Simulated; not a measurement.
Free-standing sheet of ZrSeS (a trial structure of the 1H type), cell area 11.245 Å²:

```yaml
crystal:
  lattice:
    - [3.60337, 0.00000, 0.00000]
    - [-1.80168, 3.12061, 0.00000]
    - [0.00000, 0.00000, 32.00000]
  periodic: [true, true, false]
  atoms:
    - { symbol: Zr, position: [0.00000, 0.00000, 0.50259] }
    - { symbol: S, position: [0.33333, 0.66667, 0.54968] }
    - { symbol: Se, position: [0.33333, 0.66667, 0.44773] }
```

Method: DFT PBE+D3(BJ), scalar-relativistic, plane waves, PAW. Plane waves to 420 eV, a k mesh through Γ of 9×9×1 on the computed 3-atom cell and Gaussian smearing (0.02 eV); no spin polarisation. The sheet is isolated along c (Coulomb cut-off).

In an external field along +c, atoms held, its energy changes by -7.515 meV a cell at +0.2 V/Å and by -5.681 meV at −0.2 V/Å.

**Question.** What dipole and polarisability along c does the sheet have?

**Answer.** ΔE = −pF − αF²/2. The odd part gives p = −[ΔE(+F) − ΔE(−F)]/(2F) = 0.0046 e·Å a cell (0.022 D; the two faces differ). The even part gives α = −[ΔE(+F) + ΔE(−F)]/F² = 0.3299 e·Å²/V.

**Question.** What thickness does that polarisability stand for?

**Answer.** α/(ε0·A) = 0.3299 × 180.95/11.245 = 5.31 Å. For a slab of thickness t and dielectric constant ε this equals t(1 − 1/ε), so it is the thickness over which the sheet would screen the field wholly.

**Question.** Predict the energy change at +0.35 V/Å.

**Answer.** −p·0.35 − α·0.35²/2 = -21.81 meV; the calculation gives -21.82 meV, so the response is still linear.

Wall time of the runs with 3 atoms in the input: PBE+D3(BJ) single point (3 runs), 21 to 22 s each; PBE+D3(BJ) cell relaxation, 52 s. They ran on one thread (processor not recorded). This isn't a like-for-like benchmark. The program was a development build.
